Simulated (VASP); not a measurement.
# GaN: supercell bands unfolded

GaN, F-43m (no. 216), 16 atoms in the cell. PBE, bands of a supercell unfolded onto the primitive cell; PAW potentials Ga_d, N (PBE set).

## Input

INCAR.step1:
```
PREC = Accurate
ENCUT = 450
EDIFF = 1E-6
ISMEAR = 0
SIGMA = 0.02
LASPH = True
LREAL = False
ALGO = Normal
NELM = 120
LWAVE = False
LCHARG = False
NBANDS = 16
KPAR = 2
GGA = PE
```

INCAR.step2:
```
PREC = Accurate
ENCUT = 450
EDIFF = 1E-6
ISMEAR = 0
SIGMA = 0.02
LASPH = True
LREAL = Auto
ALGO = Normal
NELM = 120
LWAVE = True
LCHARG = False
NBANDS = 86
GGA = PE
NCORE = 4
```

INCAR.step3, as INCAR.step2 but for:
```
- NELM = 120
- LWAVE = True
- NCORE = 4
+ NELM = 3
+ ISTART = 1
+ LWAVE = False
+ LKPROJ = True
+ NPAR = 1
```

KPOINTS.step1:
```
k-points
0
Gamma
  6 6 6
```

KPOINTS.step2:
```
k-points
0
Gamma
  3 3 3
```

POSCAR.prim:
```
GaN
1.0
    0.0000000000      2.2535006075      2.2535006075
    2.2535006075      0.0000000000      2.2535006075
    2.2535006075      2.2535006075      0.0000000000
Ga N
1 1
Direct
    0.0000000000      0.0000000000      0.0000000000
    0.2500000000      0.2500000000      0.2500000000
```

POSCAR.step1:
```
GaN
1.0
    0.0000000000      2.2535006075      2.2535006075
    2.2535006075      0.0000000000      2.2535006075
    2.2535006075      2.2535006075      0.0000000000
Ga N
1 1
Direct
    0.0000000000      0.0000000000      0.0000000000
    0.2500000000      0.2500000000      0.2500000000
```

POSCAR.step2:
```
GaN
1.0
    0.0000000000      4.5070012150      4.5070012150
    4.5070012150      0.0000000000      4.5070012150
    4.5070012150      4.5070012150      0.0000000000
Ga N
8 8
Direct
    0.0000000000      0.0000000000      0.0000000000
    0.0000000000      0.0000000000      0.5000000000
    0.0000000000      0.5000000000      0.0000000000
    0.0000000000      0.5000000000      0.5000000000
    0.5000000000      0.0000000000      0.0000000000
    0.5000000000      0.0000000000      0.5000000000
    0.5000000000      0.5000000000      0.0000000000
    0.5000000000      0.5000000000      0.5000000000
    0.1250000000      0.1250000000      0.1250000000
    0.1250000000      0.1250000000      0.6250000000
    0.1250000000      0.6250000000      0.1250000000
    0.1250000000      0.6250000000      0.6250000000
    0.6250000000      0.1250000000      0.1250000000
    0.6250000000      0.1250000000      0.6250000000
    0.6250000000      0.6250000000      0.1250000000
    0.6250000000      0.6250000000      0.6250000000
```

Commands (each step's output is kept before the next begins):
```
cat potpaw_PBE.64/Ga_d/POTCAR potpaw_PBE.64/N/POTCAR > POTCAR
cp INCAR.step1 INCAR
cp KPOINTS.step1 KPOINTS
cp POSCAR.step1 POSCAR
mpirun -np 4 vasp_std > vasp.out
rm WAVECAR CHG
cp INCAR.step2 INCAR
cp KPOINTS.step2 KPOINTS
cp POSCAR.step2 POSCAR
mpirun -np 4 vasp_std > vasp.out
cp INCAR.step3 INCAR
mpirun -np 1 vasp_std > vasp.out
```

## Result

- Gap after unfolding (eV): 1.72
- Smallest direct gap after unfolding (eV): 1.72
- Mean change of the direct gaps against the primitive cell (eV): 0.000

Levels next to the gap by k point of the primitive cell, with the weight of each level there (of the pseudo-orbitals, which aren't normalised, so it needn't be 1 for a state of one k point):

| k point | Highest filled (eV) | Weight | Lowest empty (eV) | Weight | Gap there in the primitive cell (eV) |
|---|---|---|---|---|---|
| (0, 0, 0) | 5.28 | 0.84 | 7.01 | 1.18 | 1.72 |
| (0.167, 0, 0) | 5.01 | 0.85 | 8.62 | 1.09 | 3.60 |
| (0.167, 0.167, 0) | 4.50 | 0.86 | 9.14 | 1.04 | 4.64 |
| (-0.167, 0.167, 0) | 4.88 | 0.85 | 10.07 | 1.06 | 5.19 |
| (-0.333, 0, 0) | 4.54 | 0.87 | 9.75 | 1.14 |  |
| (-0.5, 0, 0) | 4.32 | 0.88 | 9.92 | 1.18 | 5.60 |
| (-0.5, -0.5, 0) | 2.58 | 0.93 | 8.64 | 0.99 | 6.05 |
| (-0.333, -0.333, 0) | 3.17 | 0.91 | 9.53 | 1.00 |  |
| (0.333, 0.167, 0) | 3.92 | 0.89 | 10.29 | 1.04 | 6.37 |
| (-0.333, -0.5, 0) | 2.97 | 0.92 | 9.79 | 0.99 |  |
| (-0.333, 0.167, 0) | 4.27 | 0.88 | 11.23 | 1.10 | 6.96 |
| (0.167, -0.5, 0) | 3.83 | 0.89 | 11.02 | 1.09 |  |
| (0.333, -0.333, 0) | 3.47 | 0.90 | 11.02 | 1.01 |  |
| (0.333, 0.167, -0.5) | 3.43 | 0.90 | 11.23 | 0.97 |  |
| (-0.333, 0.167, -0.5) | 1.86 | 0.92 | 10.58 | 0.95 |  |
| (-0.167, 0.167, -0.5) | 2.92 | 0.91 | 11.81 | 0.93 |  |

VASP 6.6.1 took 42 s on 4 cores (Intel Xeon 6975P-C (Granite Rapids)), a shared host.
